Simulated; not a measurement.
input.yaml

```yaml
crystal:
  lattice:
    - [2.9636329722, 0.0, 0.0]
    - [0.0, 2.9636329722, 0.0]
    - [0.0, 0.0, 2.9636329722]
  atoms:
    - { symbol: Cr, position: [0.0, 0.0, 0.0], spin: 2.525, spin_axis: [0, 0, 1] }
    - { symbol: Cr, position: [0.5, 0.5, 0.5], spin: -2.525, spin_axis: [0, 0, 1] }
hamiltonian:
  xc: r2scan
  pseudopotentials:
    kind: paw_fr
    paw:
      Cr: "pseudopotentials/Cr.paw"
basis:
  ecutwfc: 500
  fft_grid_basis: typed
kpoints:
  mp_grid: { grid: [11, 11, 11], shift: [0, 0, 0] }
magnetization:
  noncollinear: true
  spin_orbit: true
scf:
  occupations: { method: fermi_dirac, width: 0.05 }
```

Terminal output

```
Engine: dft, x86_64-unknown-linux-gnu
Pseudopotentials: kind: paw_fr
Pseudopotential: Cr, paw_fr, valence charge 14, recommended cutoff 500 eV (meta_gga) 
Functional definition: r2SCAN
  parameter k0 = 0.174
  parameter k1 = 0.065
  parameter a1 = 4.9479
  exchange = r2scan_x(k0 = k0, k1 = k1, a1 = a1)
  correlation = r2scan_c
Crystal: 2 atoms, lattice volume = 26.030 Å³
Basis set: ecut = 500 eV, 691 PW (Γ), exchange–correlation on 96×96×96 points (64 copies of the dense FFT grid, shifted against one another)
Bands: 36, of which v1, the nominal top of the filled ones, is band 28 counted from 1 (27 counted from 0)
Symmetry: 16 space group operations + 16 with time reversal
Magnetic group: BNS 128.410 (UNI 1070), of the structure as read, at distance tolerance 3.0e-5 Å
k-points: 126 of 1331
Projection manifold: j_resolved (fully-relativistic pseudo-atomic orbitals)
Non-local potential: Cr, projectors of the file, l = 0: 3, l = 1: 4, l = 2: 6, l = 3: 2
PAW form: soft (Blöchl's): semilocal exchange-correlation on the pseudo side does not see the compensation charge
PAW frozen core: Cr, regenerated for the run's functional (the file was generated under x = pbe(κ = 0.804, μ = 0.2195149727645171), c = pbe(β = 0.06672455060314922))
PAW one-centre angular grid: Cr, 590 points (default); XC on 224 Gauss nodes
Initial density: superposition of atomic densities (chi_scale 0.1, normalization cell)
Starting moments: Σ|m| = 5.05 μB on 2 of 2 sites
Initial wavefunctions: pseudopotential atomic-orbital guess
Functional: x = r2scan, c = r2scan; τ floored in thin density (d = 2e-4 eV/Å³)
SCF iter   1: F=—  HF=-6765.202658 eV  |F-HF|=—  |Δ(HF+E_count)|=         —  Δρ=2.13e-1  dr2=1.00e1  dr2_τ=7.92e-2  dr2_m=1.46e0  ethr=3.10e-3  |M|=1.45e-16 ∫|m|=3.80e0 μB  |m|>n=0.0e0 m-floor=0.0e0 τ_xc=0.0e0  β_m=1.00  ⟨swp⟩=6.3  Hψ=20983  notcnv=0
SCF iter   2: F=—  HF=-6763.344652 eV  |F-HF|=—  |Δ(HF+E_count)|=    1.86e0  Δρ=8.06e-2  dr2=3.44e-1  dr2_τ=2.92e-2  dr2_m=3.87e-1  ethr=3.10e-3  |M|=2.24e-16 ∫|m|=4.61e0 μB  |m|>n=0.0e0 m-floor=0.0e0 τ_xc=4.9e-3  β_m=1.00  ⟨swp⟩=3.0  Hψ=10714  notcnv=0  defer=240  κ⁻¹=1.0e0(r=1)
SCF iter   3: F=—  HF=-6763.330425 eV  |F-HF|=—  |Δ(HF+E_count)|=   1.42e-2  Δρ=3.07e-2  dr2=6.73e-2  dr2_τ=5.23e-3  dr2_m=5.64e-2  ethr=1.23e-3  |M|=3.65e-16 ∫|m|=4.96e0 μB  |m|>n=0.0e0 m-floor=0.0e0 τ_xc=5.4e-3  β_m=1.00  ⟨swp⟩=3.2  Hψ=9387  notcnv=0  defer=144  κ⁻¹=1.7e-3(r=2)
SCF iter   4: F=—  HF=-6763.327817 eV  |F-HF|=—  |Δ(HF+E_count)|=   2.61e-3  Δρ=1.08e-2  dr2=3.50e-4  dr2_τ=3.55e-4  dr2_m=6.99e-3  ethr=2.40e-4  |M|=3.01e-16 ∫|m|=5.11e0 μB  |m|>n=0.0e0 m-floor=0.0e0 τ_xc=5.2e-3  β_m=0.30  ⟨swp⟩=2.7  Hψ=8752  notcnv=0  defer=144
Mixer restart at iter 4: flushing history
spin-set hold released at iteration 4 (site moments contracting): the magnetisation degrees of freedom join the quasi-Newton model from the next iteration; the mixer history was flushed
SCF iter   5: F=—  HF=-6763.371956 eV  |F-HF|=—  |Δ(HF+E_count)|=   4.41e-2  Δρ=1.16e-2  dr2=4.94e-4  dr2_τ=1.28e-4  dr2_m=7.98e-3  ethr=1.25e-6  |M|=3.18e-16 ∫|m|=5.16e0 μB  |m|>n=0.0e0 m-floor=0.0e0 τ_xc=4.7e-3  β_m=0.30  ⟨swp⟩=2.6  Hψ=8650  notcnv=0  defer=144  κ⁻¹=1.0e0(r=1)
SCF iter   6: F=—  HF=-6763.347902 eV  |F-HF|=—  |Δ(HF+E_count)|=   2.41e-2  Δρ=1.18e-2  dr2=6.63e-4  dr2_τ=1.32e-4  dr2_m=8.28e-3  ethr=1.25e-6  |M|=5.82e-16 ∫|m|=5.13e0 μB  |m|>n=0.0e0 m-floor=0.0e0 τ_xc=5.0e-3  β_m=0.30  ⟨swp⟩=2.0  Hψ=7968  notcnv=0  defer=144  κ⁻¹=6.7e-2(r=2)
SCF iter   7: F=—  HF=-6763.422174 eV  |F-HF|=—  |Δ(HF+E_count)|=   7.43e-2  Δρ=6.22e-3  dr2=4.53e-5  dr2_τ=4.81e-5  dr2_m=2.31e-3  ethr=1.25e-6  |M|=6.25e-16 ∫|m|=5.38e0 μB  |m|>n=0.0e0 m-floor=0.0e0 τ_xc=3.7e-3  β_m=0.30  ⟨swp⟩=3.9  Hψ=11414  notcnv=0  defer=138  κ⁻¹=2.4e-3(r=3)
SCF iter   8: F=—  HF=-6763.427454 eV  |F-HF|=—  |Δ(HF+E_count)|=   5.28e-3  Δρ=2.63e-3  dr2=2.12e-5  dr2_τ=1.21e-5  dr2_m=4.13e-4  ethr=1.62e-7  |M|=5.08e-16 ∫|m|=5.42e0 μB  |m|>n=0.0e0 m-floor=0.0e0 τ_xc=4.0e-3  β_m=0.30  ⟨swp⟩=2.7  Hψ=9197  notcnv=0  defer=100  κ⁻¹=3.4e-4(r=4)
SCF iter   9: F=—  HF=-6763.427090 eV  |F-HF|=—  |Δ(HF+E_count)|=   3.63e-4  Δρ=6.32e-4  dr2=1.38e-5  dr2_τ=2.79e-6  dr2_m=2.38e-5  ethr=7.58e-8  |M|=3.24e-16 ∫|m|=5.47e0 μB  |m|>n=0.0e0 m-floor=0.0e0 τ_xc=4.0e-3  β_m=0.30  ⟨swp⟩=3.0  Hψ=9380  notcnv=0  defer=100  κ⁻¹=1.9e-4(r=5)
SCF iter  10: F=—  HF=-6763.427952 eV  |F-HF|=—  |Δ(HF+E_count)|=   8.62e-4  Δρ=4.08e-4  dr2=1.39e-6  dr2_τ=4.76e-7  dr2_m=9.93e-6  ethr=4.92e-8  |M|=4.85e-16 ∫|m|=5.46e0 μB  |m|>n=0.0e0 m-floor=0.0e0 τ_xc=4.0e-3  β_m=0.30  ⟨swp⟩=2.9  Hψ=8459  notcnv=0  defer=100  κ⁻¹=1.3e-4(r=6)
SCF iter  11: F=—  HF=-6763.428040 eV  |F-HF|=—  |Δ(HF+E_count)|=   8.75e-5  Δρ=1.07e-4  dr2=8.14e-8  dr2_τ=5.17e-8  dr2_m=6.78e-7  ethr=3.57e-10  |M|=6.82e-16 ∫|m|=5.46e0 μB  |m|>n=0.0e0 m-floor=0.0e0 τ_xc=4.0e-3  β_m=0.30  ⟨swp⟩=4.0  Hψ=18103  notcnv=0  κ⁻¹=2.3e-5(r=7)
SCF iter  12: F=—  HF=-6763.428040 eV  |F-HF|=—  |Δ(HF+E_count)|=   5.23e-7  Δρ=8.82e-5  dr2=7.56e-9  dr2_τ=1.60e-8  dr2_m=4.65e-7  ethr=2.91e-10  |M|=2.91e-16 ∫|m|=5.46e0 μB  |m|>n=0.0e0 m-floor=0.0e0 τ_xc=4.0e-3  β_m=0.30  ⟨swp⟩=3.0  Hψ=10672  notcnv=0  κ⁻¹=3.5e-6(r=8)
SCF iter  13: F=-6763.428042 eV  HF=-6763.428042 eV  |F-HF|=7.27e-8  |Δ(HF+E_count)|=   1.06e-6  Δρ=1.27e-5  dr2=1.45e-9  dr2_τ=4.30e-10  dr2_m=9.63e-9  ethr=2.70e-11  |M|=2.37e-16 ∫|m|=5.47e0 μB  |m|>n=0.0e0 m-floor=0.0e0 τ_xc=4.1e-3  ⟨swp⟩=3.0  Hψ=12121  notcnv=0
SCF 1 converged in 13 iterations: F = -6763.428042 eV  dr2 = 1.45e-9
SCF converged after 13 iterations
Stability not checked: this state was not tested for a lower state beside it, because the mixer in use, unlike msr1, does not test its closes by its own steps (another_mixer; see scf.mixing.algorithm and scf.lower_state_search)
Magnetization: |M| = 0.0000 μB,  M = (-0.0000, -0.0000, -0.0000) μB
Absolute magnetization: 5.4652 μB (∫|m|, with the PAW one-centre terms)
  site 0: m = (+0.0000, +0.0000, +2.5310) μB, |m| = 2.5310 μB  (R = 1.06 Å)
  site 1: m = (-0.0000, -0.0000, -2.5310) μB, |m| = 2.5310 μB  (R = 1.06 Å)
Free energy (F): -6763.428042 eV
Harris-Foulkes:  -6763.428042 eV  (|F-HF|=7.27e-8)
Internal energy: -6763.426653 eV  (E = F + TS)
E sigma→0 (E₀):  -6763.427347 eV
Entropy (-TS):   -0.001389 eV (-0.694 meV/atom)
Fermi energy:    17.215335 eV
--- Per-component energies (eV) ---
  E_band       = -382.351055
  E_kinetic    = 683.891069
  E_local      = -2568.354220  (includes V_loc(G=0)·N_el)
  E_nonlocal   = 161.793724
  E_hartree    = 1106.290839
  E_xc         = -274.419103
  E_vxc        = -399.207802  (∫ρ·V_xc dr)
  E_paw        = -2406.365790  (= ΣΔE_a)
  E_vpaw       = -498.394294  (= ΣTr[D̂ρ^β])
  E_aug_tail   = 0.000395  (compensation charges beyond the density's cutoff)
  E_vtau       = 25.338160  (kinetic-family band-sum trace: ∫τ·v_τ [+ j·A + Jᵃ·Aᵃ] dr)
  E_ewald      = -3465.719172
  E_core_change = -0.544395  (= ΣΔE_core)
  E_smearing   = -0.001389  (= −TS)
  E_closure    = -0.000000  (closes the sum)
  Σ components = -6763.428042   (vs F -6763.428042, Δ=0.00e0)
```

Time and hardware: the run behind this (2 atoms in its input) took 2.2 min of wall time on one thread (processor not recorded). The program was a development build.
